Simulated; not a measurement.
## Formation energy of ThSi₂ in the AlB2-type structure

Level of theory: DFT, r²SCAN, scalar-relativistic, no spin polarisation; plane waves to 500 eV with PAW datasets, 10×10×8 k-mesh, Gaussian smearing of 0.05 eV. The datasets are the program's generated set soft_2.

The start was a prototype's sites filled with these elements; the Crystallography Open Database holds the compound in this structure.

It takes space group P6/mmm (No. 191, hexagonal). The conventional cell has a = 4.112 Å, b = 4.112 Å, c = 4.181 Å, α = 90.00°, β = 90.00°, γ = 120.00°. Th (site symmetry 6/mmm) has 12 Si at 3.16 Å as nearest neighbours. Si (site symmetry -6m2) is surrounded by 3 Si at 2.37 Å. (Shells end 15 % past the nearest neighbour.)

The elements were computed in their standard states with the same datasets, cutoff and functional (metals past bismuth relaxed, though not below 94.5 % of their measured volumes, the rest of the way estimated from pressure and bulk modulus). Absolute energies hang on the potentials; compare differences alone.

Energy of the relaxed cell (3 atoms, smearing extrapolated to zero): -14524.570 eV. Elements, in eV/atom: Th -13244.567, Si -639.067.

Question: What is the formation energy?

Answer: [-14524.570 − (1 × -13244.567 + 2 × -639.067)] / 3 = -0.62 eV/atom, or -60 kJ per mole of atoms.

The value is for 0 K, without zero-point energy. A negative value shows stability against the elements alone, not against other compounds or structures.

No spin–orbit coupling, a notable omission for heavy elements.

Wall time of the runs with 3 atoms in the input, where recorded: r2SCAN fixed-volume relaxation (5 runs), 7 to 12 s each; r2SCAN single point, 15 s. They ran on 4 threads of Arm Neoverse V1. Launch command: `dft run input.yaml --threads 4 --pin off --max-ram 8192MiB --backend cpu --events-out ev --progress --plain --runs-dir out`. Each time covers all that its run computed. The hosts were shared, so the times are rough. The program was a development build.
